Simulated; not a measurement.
All numbers below come from an electronic-structure code, DFT PBE, scalar-relativistic, plane waves, PAW. All cells share a 420 eV cutoff and Γ-centred k meshes spaced about 0.3 Å⁻¹ or finer (0.25 for metals, 2π included). No spin polarisation in the final relaxations.

All energies are static (0 K, no zero-point motion). All come from trial cells, and lower structures may exist.

Task: Order these relaxed structures of B3As5 by energy, lowest first, with the energy over the lowest of them.
1.

```
B As
1.0
     3.45363    0.00000    0.00000
    -1.72682    2.99093    0.00000
     0.00000    0.00000   12.37943
B As
3 5
Direct
  0.00000 0.00000 0.47900
  0.33333 0.66667 0.03154
  0.66667 0.33333 0.25539
  0.66667 0.33333 0.42439
  0.00000 0.00000 0.97517
  0.33333 0.66667 0.20038
  0.00000 0.00000 0.64860
  0.33333 0.66667 0.76704
```

2.

```
B As
1.0
     3.45211    0.00000    0.00000
    -1.72606    2.98962    0.00000
     0.00000    0.00000   12.89686
B As
3 5
Direct
  0.33333 0.66667 0.03958
  0.66667 0.33333 0.25493
  0.00000 0.00000 0.70981
  0.00000 0.00000 0.98870
  0.33333 0.66667 0.20340
  0.66667 0.33333 0.41993
  0.33333 0.66667 0.75362
  0.00000 0.00000 0.53453
```

Result: 1 (0 meV/atom), 2 (154 meV/atom). Forms: 1 P3m1; 2 P3m1. Counting As atoms around B (those within 1.25 times the shortest such distance or 1.15 times the sum of covalent radii; a plus sign parts nearer from farther groups; a slash parts the counts of unlike sites): cell 1 has B 4; cell 2 has B 3+1/4. Cell 1 and cell 2 both hold As–As nets. Even the lowest lies +0.14 eV/atom against the elements.

Weakly bound directions are ill-defined at this level, which has no dispersion term (P3m1 at 16.0 Å³/atom, P3m1 at 16.6 Å³/atom), and this can change margins and order among such cells. Cells relaxed within their symmetry can be saddle points. Some candidate types were left out of the draw beforehand, so a known form may be missing.

Run times: 4 of the runs behind this (PBE cell relaxation; inputs of 8 atoms) needed 20 s to 2.6 min of wall time each, on one thread of Intel Xeon 6975P-C (Granite Rapids). Launch command: `dft run input.yaml --threads 1 --pin off --max-ram 2560MiB --backend cpu --events-out ev --progress --plain --runs-dir out`. The hosts were shared with other jobs. The program was a development build.
